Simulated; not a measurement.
A crystal relaxed with r2SCAN has space group Fm-3m (No. 225) and a = 6.194 Å.

```json
{"atom": "Ba", "site": "4a", "x": "0.0000", "y": "0.0000", "z": "0.0000"}
{"atom": "Xx", "site": "8c", "x": "0.2500", "y": "0.7500", "z": "0.7500"}
```

r2SCAN gives an indirect gap of 7.41 eV, from K–Γ (0.40 of the way from K) to Γ; the least direct gap is 7.52 eV at Γ. With HSE06 the valence top lies at K–Γ (0.40 of the way from K) and the conduction bottom at Γ, 8.77 eV higher; the smallest vertical gap, at Γ, is 8.88 eV. With PBE the valence top lies at K–Γ (0.40 of the way from K) and the conduction bottom at Γ, 6.84 eV higher; the smallest vertical gap, at Γ, is 6.94 eV. Meshes: r2SCAN 8×8×8, HSE06 6×6×6, PBE 8×8×8. r2SCAN's ε∞ is 2.3 in all directions.

Question: Which element is Xx?
A. I
B. H
C. Br
D. F

Answer: D. Xx is F: BaF2 in the fluorite structure. Ba is surrounded by 8 F at 2.68 Å; F is surrounded by 4 Ba at 2.68 Å.

(Simulation; spin polarisation is off.)

Spin-orbit coupling is left out.

Where an edge lies off the special points, it is a point of the mesh or the k point where a search put PBE's edge or least direct gap, reused for the other functionals, whose own edges may lie a little apart; PBE's own value is read along its path and can be a few hundredths of an eV high.

The meshes of the hybrids are coarse, so their gaps aren't converged to the digits shown.

Time and hardware: 7 timed runs behind this (inputs of 3 atoms) needed 0.88 to 59 s of wall time each (median 4.6 s), on 2 threads (processor not recorded). For example: PBE relaxation, 0.88 s; PBE band structure, 1.1 s; r2SCAN single point, 1.7 s; r2SCAN relaxation, 4.6 s; HSE06 single point, 47 s. Each time covers all that its run computed. The program was a development build.
